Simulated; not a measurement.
Structure optimisation: cobalt, omega (AlB2-type)

All numbers below come from DFT, LDA (PW92), plane waves (420 eV) with PAW, scalar-relativistic. (PAW data from PBE, frozen cores regenerated.)

k-point mesh 9×9×13, Fermi-Dirac smearing 0.05 eV, starting moments 1.70 ×3 μB. Cell and atoms relax.

Starting structure:

```cif
data_structure
_symmetry_space_group_name_H-M 'P 1'
_symmetry_Int_Tables_number 1
_cell_length_a 3.9701
_cell_length_b 3.9701
_cell_length_c 2.4337
_cell_angle_alpha 90.000
_cell_angle_beta 90.000
_cell_angle_gamma 120.000
_cell_volume 33.22
loop_
_atom_site_label
_atom_site_type_symbol
_atom_site_fract_x
_atom_site_fract_y
_atom_site_fract_z
_atom_site_occupancy
Co1 Co 0.00000 0.00000 0.00000 1
Co2 Co 0.33333 0.66667 0.50000 1
Co3 Co 0.66667 0.33333 0.50000 1
```

**Question.** The pressure at the start is -17.8 GPa. By how much does the volume change?

**Answer.** From 11.07 to 10.20 Å³ per atom, -7.9 %. The final cell has a = 3.856 Å, c = 2.377 Å (c/a = 0.616).

**Question.** How much energy does the relaxation gain?

**Answer.** 52.7 meV per atom.

**Question.** Which magnetic state does it end in?

**Answer.** ferromagnetic, net 1.58 μB per atom; moments 1.61 ×2, 1.59 μB.

Timing: the run behind this (3 atoms in its input) took 47 s of wall time on 2 threads (processor not recorded). The program was a development build.
